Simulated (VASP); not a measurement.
A run of VASP 6.6.1 is set up as follows.

INCAR

```
PREC     = Accurate       # precision mode
ENCUT    = 520            # plane-wave cutoff, eV
EDIFF    = 1E-6           # SCF threshold, eV
ISMEAR   = -1             # smearing method
SIGMA    = 0.03           # smearing width, eV
LREAL    = F              # projectors in reciprocal space
LASPH    = T              # aspherical terms in the spheres
NELM     = 60             # most SCF steps
ALGO     = Normal         # electronic algorithm
ISIF     = 2              # what is computed and relaxed
LWAVE    = F              # write WAVECAR
LCHARG   = F              # write CHGCAR
GGA      = PE             # functional
NBANDS   = 8              # bands
```

The input KPOINTS:

```
Automatic mesh
0
Gamma
  16 16 16
```

Contents of POSCAR:

```
C
1.0
    0.0000000000      1.5429626004      1.5429626004
    1.5429626004      0.0000000000      1.5429626004
    1.5429626004      1.5429626004      0.0000000000
C
1
Direct
    0.0000000000      0.0000000000      0.0000000000
```

Potentials or basis: VASP PAW PBE potentials, release 64 (C).

The run is started by

```sh
$ cat potpaw_PBE.64/C/POTCAR > POTCAR
$ mpirun -np 1 vasp_std > vasp.out
```

Question: What does it give for the band gap on the k mesh?

Answer: None (metal or under the smearing width).

Question: Predict the pressure.

Answer: 0.1 GPa.

The PBE single point behind this took 4.6 s (wall time) on one MPI rank of Intel Xeon Platinum 8488C (Sapphire Rapids). The host was shared with other jobs.
